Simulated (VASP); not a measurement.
# MgSe (F-43m) in VASP: further runs

Runs on MgSe. Level: LDA. Tasks: single point.

All numbers are computed with VASP 6.6.1; they aren't measurements. Logs are shortened: lines on timing, memory, paths and dates and some standing lists are left out, and cuts for length are marked.

## Step 1: Starting point

The structure is cubic, space group F-43m (No. 216). The conventional cell has a = 5.871 Å, b = 5.871 Å, c = 5.871 Å, α = 90.00°, β = 90.00°, γ = 90.00°. Mg (site symmetry -43m) is surrounded by 4 Se at 2.54 Å. Se (site symmetry -43m) has 4 Mg at 2.54 Å as nearest neighbours.

The cell was built by a generator and needn't be a form met in nature.

## Step 2: Single point, LDA

File INCAR:

```
SYSTEM = MgSe
PREC = Accurate
ENCUT = 520
EDIFF = 1E-7
ISMEAR = 0
SIGMA = 0.02
LREAL = .False.
LASPH = .True.
NELM = 100
ALGO = Normal
ISIF = 2
LWAVE = .False.
LCHARG = .False.
GGA = CA
NBANDS = 16
```

File KPOINTS:

```
regular mesh
0
Gamma
  6 4 6
  0 0 0
```

File POSCAR:

```
MgSe
1.0
    4.1516110704      0.0000000000      0.0000000000
    0.0000000000      5.8712647485      0.0000000000
    0.0000000000      0.0000000000      4.1516110704
Mg Se
2 2
Direct
    0.0000000000      0.0000000000     -0.0000050500
    0.5000000000      0.5000000000      0.4999949500
    0.5000000000      0.2500000000     -0.0000050500
    0.0000000000      0.7500000000      0.4999949500
```

Potentials or basis: VASP PAW LDA potentials, release 64 (Mg, Se).

Command:

```bash
$ cat potpaw_LDA.64/Mg/POTCAR potpaw_LDA.64/Se/POTCAR > POTCAR
$ mpirun -np 1 vasp_std > vasp.out
```

OUTCAR:

```text
SYSTEM = MgSe
   PREC = Accurate
   ENCUT = 520
   EDIFF = 1E-7
   ISMEAR = 0
   LREAL = .False.
   LASPH = .True.
   NELM = 100
   ISIF = 2
   GGA = CA

 ion  position               nearest neighbor table
   1  0.000  0.000  1.000-   3 2.54   4 2.54   4 2.54   3 2.54
   2  0.500  0.500  0.500-   3 2.54   4 2.54   3 2.54   4 2.54
   3  0.500  0.250  1.000-   1 2.54   2 2.54   2 2.54   1 2.54
   4  0.000  0.750  0.500-   1 2.54   2 2.54   1 2.54   2 2.54

  LATTYP: Found a simple tetragonal cell.
 ALAT       =     4.1516110704
 C/A-ratio  =     1.4142135785

  Lattice vectors:

 A1 = (  -4.1516110704,   0.0000000000,   0.0000000000)
 A2 = (   0.0000000000,   0.0000000000,   4.1516110704)
 A3 = (   0.0000000000,   5.8712647485,   0.0000000000)

Analysis of symmetry for initial positions (statically):
=====================================================================
 Subroutine PRICEL returns following result:

  LATTYP: Found a face centered cubic cell.
 ALAT       =     5.8712647150

  Lattice vectors:

 A1 = (  -2.0758055352,   2.9356323742,   2.0758055352)
 A2 = (   0.0000000000,   0.0000000000,   4.1516110704)
 A3 = (   2.0758055352,   2.9356323743,   2.0758055352)

   2 primitive cells build up your supercell.

 Routine SETGRP: Setting up the symmetry group for a
 simple tetragonal supercell.

 Subroutine GETGRP returns: Found  8 space group operations
 (whereof  2 operations were pure point group operations)
 out of a pool of 16 trial point group operations.

The static configuration has the point symmetry C_1h.
 The point group associated with its full space group is D_2d.

Analysis of symmetry for dynamics (positions and initial velocities):
=====================================================================
 Subroutine PRICEL returns following result:

  LATTYP: Found a face centered cubic cell.
 ALAT       =     5.8712647150

  Lattice vectors:

 A1 = (  -2.0758055352,   2.9356323742,   2.0758055352)
 A2 = (   0.0000000000,   0.0000000000,   4.1516110704)
 A3 = (   2.0758055352,   2.9356323743,   2.0758055352)

   2 primitive cells build up your supercell.

 Routine SETGRP: Setting up the symmetry group for a
 simple tetragonal supercell.

 Subroutine GETGRP returns: Found  8 space group operations
 (whereof  2 operations were pure point group operations)
 out of a pool of 16 trial point group operations.

The dynamic configuration has the point symmetry C_1h.
 The point group associated with its full space group is D_2d.

 Subroutine INISYM returns: Found  8 space group operations
 (whereof  2 operations are pure point group operations),
 and found     2 'primitive' translations

----------------------------------------------------------------------------------------

                                     Primitive cell

  volume of cell :      50.5982

  direct lattice vectors                    reciprocal lattice vectors
    -2.075805535  2.935632374  2.075805535    -0.240870347  0.170321054  0.000000000
     0.000000000  0.000000000  4.151611070     0.000000000 -0.170321054  0.240870347
     2.075805535  2.935632374  2.075805535     0.240870347  0.170321054  0.000000000

  length of vectors
     4.151611094  4.151611070  4.151611094     0.295004721  0.295004721  0.295004721

  position of ions in fractional coordinates (direct lattice)
     0.000000000  0.999994950  0.000000000
     0.750000000  0.749994950  0.750000000

  ion indices of the primitive-cell ions
   primitive index   ion index
                 1           1
                 2           3

----------------------------------------------------------------------------------------

 KPOINTS: regular mesh

Automatic generation of k-mesh.
 Grid dimensions read from file:
 generate k-points for:    6    4    6

 Generating k-lattice:

  Cartesian coordinates                     Fractional coordinates (reciprocal lattice)
     0.040145058  0.000000000  0.000000000     0.166666667  0.000000000  0.000000000
     0.000000000  0.042580263  0.000000000     0.000000000  0.250000000  0.000000000
     0.000000000  0.000000000  0.040145058     0.000000000  0.000000000  0.166666667

  Length of vectors
     0.040145058  0.042580263  0.040145058

  Shift w.r.t. Gamma in fractional coordinates (k-lattice)
     0.000000000  0.000000000  0.000000000

 Subroutine IBZKPT returns following result:
 ===========================================

 Found     30 irreducible k-points:

 Following reciprocal coordinates:
            Coordinates               Weight
  0.000000  0.000000  0.000000      1.000000
  0.166667  0.000000  0.000000      4.000000
  0.333333  0.000000  0.000000      4.000000
  0.500000  0.000000  0.000000      2.000000
  0.000000  0.250000  0.000000      2.000000
  0.166667  0.250000  0.000000      8.000000
[... 16 lines left out ...]
  0.500000  0.000000  0.333333      4.000000
  0.333333  0.250000  0.333333      8.000000
 [... further k-points ...]
   k-points           NKPTS =     30   k-points in BZ     NKDIM =     30   number of bands    NBANDS=     16
   number of dos      NEDOS =    301   number of ions     NIONS =      4
   total plane-waves  NPLWV =  49152
   dimension x,y,z NGX =    32 NGY =   48 NGZ =   32
   dimension x,y,z NGXF=    64 NGYF=   96 NGZF=   64
   ions per type =               2   2
   NGX,Y,Z   is equivalent  to a cutoff of  12.81, 13.59, 12.81 a.u.
   NGXF,Y,Z  is equivalent  to a cutoff of  25.63, 27.18, 25.63 a.u.
 SYSTEM =  MgSe
   PREC   = accura    normal or accurate (medium, high low for compatibility)
   ISTART =      0    job   : 0-new  1-cont  2-samecut
   ICHARG =      2    charge: 1-file 2-atom 10-const
   ISPIN  =      1    spin polarized calculation?
   LNONCOLLINEAR =      F non collinear calculations
   LSORBIT =      F    spin-orbit coupling
   LASPH  =      T    aspherical Exc in radial PAW
   ENCUT  =  520.0 eV  38.22 Ry    6.18 a.u.   7.72 10.92  7.72*2*pi/ulx,y,z
   NELM   =    100;   NELMIN=  2; NELMDL= -5     # of ELM steps
   EDIFF  = 0.1E-06   stopping-criterion for ELM
   LREAL  =      F    real-space projection
   EDIFFG = 0.1E-05   stopping-criterion for IOM
   NSW    =      0    number of steps for IOM
   IBRION =     -1    ionic relax: 0-MD 1-quasi-New 2-CG
   NFREE  =      0    steps in history (QN), initial steepest desc. (CG)
   ISIF   =      2    stress and relaxation
   ISYM   =      2    0-nonsym 1-usesym 2-fastsym
   POTIM  = 0.5000    time-step for ionic-motion
   TEBEG  =    0.0;   TEEND  =   0.0 temperature during run
   PSTRESS=    0.0 pullay stress
   NELECT =      16.0000    total number of electrons
   NUPDOWN=      -1.0000    fix difference up-down
   EMIN   =  10.00;   EMAX   =-10.00  energy-range for DOS
   EFERMI =   0.00;   METHOD = LEGACY
   ISMEAR =     0;   SIGMA  =   0.02  broadening in eV -4-tet -1-fermi 0-gaus
   EFERMI_NEDOS =   21; number of points for ismear=-14 and -15
   IALGO  =     38    algorithm
   IMIX   =      4    mixing-type and parameters
     AMIX     =   0.40;   BMIX     =  1.00
     AMIX_MAG =   1.60;   BMIX_MAG =  1.00
  volume/ion in A,a.u.               =      25.30       170.73
  Fermi-wavevector in a.u.,A,eV,Ry     =   0.885238  1.672856 10.662145  0.783646
  Thomas-Fermi vector in A             =   2.006244
   LORBIT       =      0    0 simple, 1 ext, 2 COOP (PROOUT), +10 PAW based schemes
   GGA     = CA    functional components
   LHFCALC =     F    Hartree Fock is set to
   AEXX    =    0.0000 exact exchange contribution
   IVDW    =     0    specifies the selected vdW correction
   LEPSILON=     F    determine dielectric tensor
   LRPA    =     F    only Hartree local field effects (RPA)
 non-spin polarized calculation
 Gauss-broadening in eV      SIGMA  =   0.02
  energy-cutoff  :      520.00
  volume of cell :      101.20
 maximum number of plane-waves:      2762
 NGX is ok and might be reduce to    32
   NGX = 15   NGY = 21   NGZ = 15

 number of electron      16.0000004 magnetization

 Free energy of the ion-electron system (eV)
  ---------------------------------------------------
  ext. energy  EPLUGINS =         0.00000000
  ---------------------------------------------------
  free energy    TOTEN  =       -16.94025755 eV

  energy without entropy =      -16.94025755  energy(sigma->0) =      -16.94025755

 E-fermi :   0.9352     XC(G=0):  -8.6605

 val. band max:        0.8049710451   @ k =   0.0000   0.0000   0.0000
 cond. band min:       3.3717024388   @ k =   0.0000   0.0000   0.0000
 fundamental gap:      2.5667313937
 Fermi energy:         0.9351900348

 k-point     1 :       0.0000    0.0000    0.0000
  band No.  band energies     occupation
      1     -10.9634      2.00000
      2     -10.1507      2.00000
      3      -2.2978      2.00000
      4      -0.3730      2.00000
      5      -0.3730      2.00000
      6       0.8049      2.00000
[... 8 lines left out ...]
     15      11.1395      0.00000
     16      11.1395      0.00000

 k-point     2 :       0.1667    0.0000    0.0000
  band No.  band energies     occupation
      1     -10.8698      2.00000
      2     -10.1513      2.00000
      3      -2.1396      2.00000
      4      -0.9051      2.00000
      5      -0.2615      2.00000
      6      -0.0784      2.00000
[... 8 lines left out ...]
     15      10.1254      0.00000
     16      10.6925      0.00000

 k-point     3 :       0.3333    0.0000    0.0000
  band No.  band energies     occupation
      1     -10.6313      2.00000
      2     -10.1979      2.00000
      3      -1.8962      2.00000
      4      -1.3823      2.00000
      5      -1.2527      2.00000
      6       0.0028      2.00000
[... 8 lines left out ...]
     15       9.2527      0.00000
     16       9.4412      0.00000

 k-point     4 :       0.5000    0.0000    0.0000
  band No.  band energies     occupation
      1     -10.3652      2.00000
      2     -10.3652      2.00000
      3      -1.8893      2.00000
      4      -1.8893      2.00000
      5      -0.7794      2.00000
      6      -0.7794      2.00000
[... 8 lines left out ...]
     15       8.7482      0.00000
     16       8.7482      0.00000

 k-point     5 :       0.0000    0.2500    0.0000
  band No.  band energies     occupation
      1     -10.8578      2.00000
      2     -10.2855      2.00000
      3      -2.0047      2.00000
      4      -0.2319      2.00000
      5      -0.2319      2.00000
      6      -0.0346      2.00000
[... 8 lines left out ...]
     15       9.4964      0.00000
     16      10.2138      0.00000

 k-point     6 :       0.1667    0.2500    0.0000
  band No.  band energies     occupation
      1     -10.7739      2.00000
      2     -10.2670      2.00000
      3      -2.0244      2.00000
      4      -0.7556      2.00000
      5      -0.5758      2.00000
      6      -0.1319      2.00000
[... 8 lines left out ...]
     15       9.0037      0.00000
     16       9.9919      0.00000
[... 267 lines left out ...]
 k-point    21 :       0.5000    0.5000    0.1667
  band No.  band energies     occupation
      1     -10.3014      2.00000
      2     -10.3014      2.00000
      3      -2.4348      2.00000
      4      -2.4348      2.00000
      5      -0.1998      2.00000
      6      -0.1998      2.00000
[... 8 lines left out ...]
     15       9.3548      0.00000
     16       9.3548      0.00000

 k-point    22 :       0.3333    0.0000    0.3333
  band No.  band energies     occupation
      1     -10.3769      2.00000
      2     -10.1454      2.00000
      3      -1.9945      2.00000
      4      -1.7854      2.00000
      5      -0.9408      2.00000
      6      -0.6261      2.00000
[... 8 lines left out ...]
     15       9.7096      0.00000
     16      10.5203      0.00000

 k-point    23 :       0.5000    0.0000    0.3333
  band No.  band energies     occupation
      1     -10.2070      2.00000
      2     -10.2070      2.00000
      3      -2.1188      2.00000
      4      -2.1188      2.00000
      5      -0.4841      2.00000
      6      -0.4841      2.00000
[... 8 lines left out ...]
     15      11.3664      0.00000
     16      11.3664      0.00000

 k-point    24 :       0.3333    0.2500    0.3333
  band No.  band energies     occupation
      1     -10.3398      2.00000
      2     -10.1757      2.00000
      3      -1.9033      2.00000
      4      -1.8721      2.00000
      5      -1.3716      2.00000
      6      -0.4748      2.00000
[... 8 lines left out ...]
     15       9.7344      0.00000
     16      10.2473      0.00000

 [... further k-points ...]

------------------------ aborting loop because EDIFF is reached ----------------------------------------

  FORCE on cell =-STRESS in cart. coord.  units (eV):
  Direction    XX          YY          ZZ          XY          YZ          ZX
  --------------------------------------------------------------------------------------
  -------------------------------------------------------------------------------------
  Total       -0.0787832     -0.0876756     -0.0787832      0.0000000      0.0000000      0.0000000
  in kB       -1.2473241     -1.3881107     -1.2473241      0.0000000      0.0000000      0.0000000
  external PRESSURE =      -1.2942530 kB  Pullay stress =       0.0000000 kB

 VOLUME and BASIS-vectors are now :
 -----------------------------------------------------------------------------
  energy-cutoff  :      520.00
  volume of cell :      101.20
      direct lattice vectors                 reciprocal lattice vectors
     4.151611070  0.000000000  0.000000000     0.240870347  0.000000000  0.000000000
     0.000000000  5.871264748  0.000000000     0.000000000  0.170321054  0.000000000
     0.000000000  0.000000000  4.151611070     0.000000000  0.000000000  0.240870347

 POSITION                                       TOTAL-FORCE (eV/Angst)
 -----------------------------------------------------------------------------------
      0.00000      0.00000      4.15159         0.000000      0.000000     -0.000000
      2.07581      2.93563      2.07578         0.000000      0.000000     -0.000000
      2.07581      1.46782      4.15159        -0.000000      0.000000      0.000000
      0.00000      4.40345      2.07578        -0.000000     -0.000000      0.000000
 -----------------------------------------------------------------------------------
    total drift:                                0.000000     -0.000000     -0.000000

  FREE ENERGIE OF THE ION-ELECTRON SYSTEM (eV)
  ---------------------------------------------------
  free  energy   TOTEN  =       -16.9402575533 eV

  energy  without entropy=      -16.9402575533  energy(sigma->0) =      -16.94025755
```

Run time: 39 s. Hardware: 1 thread of Intel Xeon Platinum 8488C (Sapphire Rapids), shared host; peak memory 0.19 GiB.

Results:

```yaml
Free_energy: -16.9403 eV
Pressure: -0.1 GPa
Band_gap_on_the_k_mesh: 2.57 eV
```

## Step 3: Single point, LDA

File INCAR:

```
SYSTEM = MgSe
  ALGO = Normal
  EDIFF = 1E-6
  ENCUT = 520
  GGA = CA
  ISIF = 2
  ISMEAR = 0
  LASPH = .TRUE.
  LCHARG = .TRUE.
  LELF = .TRUE.
  LREAL = .FALSE.
  LVHAR = .TRUE.
  LWAVE = .FALSE.
  NBANDS = 16
  NELM = 100
  PREC = Accurate
  SIGMA = 0.02
```

File KPOINTS:

```
k-points
0
G
  6 4 6
  0 0 0
```

File POSCAR:

```
MgSe
1.0
    4.1516110704      0.0000000000      0.0000000000
    0.0000000000      5.8712647485      0.0000000000
    0.0000000000      0.0000000000      4.1516110704
Mg Se
2 2
Direct
    0.0000000000      0.0000000000      0.0000000000
    0.5000000000      0.5000000000      0.4999899000
    0.5000000000      0.2500000000      0.0000000000
    0.0000000000      0.7500000000      0.4999899000
```

Potentials or basis: VASP PAW LDA potentials, release 64 (Mg, Se).

Command:

```bash
$ cat potpaw_LDA.64/Mg/POTCAR potpaw_LDA.64/Se/POTCAR > POTCAR
$ mpirun -np 1 vasp_std > vasp.out
```

It took 76 s on 1 thread of Intel Xeon Platinum 8488C (Sapphire Rapids), shared host; peak memory 0.22 GiB.

Results (log left out):

```yaml
Free_energy: -16.9403 eV
Pressure: -0.1 GPa
Band_gap_on_the_k_mesh: 2.57 eV
```

Levels at points of the mesh, in eV from the valence-band top:
| k point | band 6 | band 7 | band 8 | band 9 | band 10 | band 11 |
| --- | --- | --- | --- | --- | --- | --- |
| (0.00, 0.00, 0.00) | 0.00 | 0.00 | 0.00 | 2.57 | 3.23 | 4.78 |
| (0.50, 0.00, 0.00) | -1.58 | -0.41 | -0.41 | 5.47 | 5.47 | 6.32 |
| (0.00, 0.00, 0.50) | -1.58 | -0.41 | -0.41 | 5.47 | 5.47 | 6.32 |
| (0.00, 0.50, 0.00) | -0.66 | -0.66 | -0.66 | 4.52 | 4.52 | 5.59 |
| (0.50, 0.50, 0.00) | -0.39 | -0.39 | -0.39 | 4.15 | 4.15 | 6.86 |
| (0.00, 0.50, 0.50) | -0.39 | -0.39 | -0.39 | 4.15 | 4.15 | 6.86 |
| (0.50, 0.00, 0.50) | -1.18 | -1.18 | -1.18 | 3.23 | 3.23 | 4.78 |
| (0.50, 0.50, 0.50) | -2.02 | -1.50 | -1.50 | 5.08 | 5.08 | 7.22 |

## Step 4: Single point, LDA

File INCAR:

```
SYSTEM = MgSe
PREC = Accurate ; ENCUT = 520
EDIFF = 1E-6 ; ISMEAR = 0
SIGMA = 0.02 ; LREAL = .False.
LASPH = .True. ; NELM = 100
ALGO = Fast ; ISIF = 2
LWAVE = .False. ; LCHARG = .True.
GGA = CA ; LELF = .True.
LVHAR = .True. ; NBANDS = 16
```

File KPOINTS:

```
Automatic mesh
0
Gamma
  6 4 6
  0 0 0
```

File POSCAR:

```
MgSe
1.0
    4.1516110704      0.0000000000      0.0000000000
    0.0000000000      5.8712647485      0.0000000000
    0.0000000000      0.0000000000      4.1516110704
Mg Se
2 2
Direct
    0.0000000000      0.0000000000     -0.0000050500
    0.5000000000      0.5000000000      0.4999949500
    0.5000000000      0.2500000000     -0.0000050500
    0.0000000000      0.7500000000      0.4999949500
```

Command:

```bash
$ cat potpaw_LDA.64/Mg/POTCAR potpaw_LDA.64/Se/POTCAR > POTCAR
$ mpirun -np 1 vasp_std > vasp.out
```

Wall time 64 s (1 thread of Intel Xeon Platinum 8488C (Sapphire Rapids), shared host); peak memory 0.19 GiB.

It converged, with:

```
Free energy            : -16.9403 eV
Pressure               : -0.1 GPa
Band gap on the k mesh : 2.57 eV
```

Levels at points of the mesh, in eV from the valence-band top:
```csv
k point,band 6,band 7,band 8,band 9,band 10,band 11
"(0.00, 0.00, 0.00)",0.00,0.00,0.00,2.57,3.23,4.78
"(0.50, 0.00, 0.00)",-1.58,-0.41,-0.41,5.47,5.47,6.32
"(0.00, 0.50, 0.00)",-0.66,-0.66,-0.66,4.52,4.52,5.59
"(0.50, 0.50, 0.00)",-0.39,-0.39,-0.39,4.15,4.15,6.86
"(0.50, 0.00, 0.50)",-1.18,-1.18,-1.18,3.23,3.23,4.78
"(0.50, 0.50, 0.50)",-2.02,-1.50,-1.50,5.08,5.08,7.22
```

As with any semilocal functional, this LDA gap is likely too small.
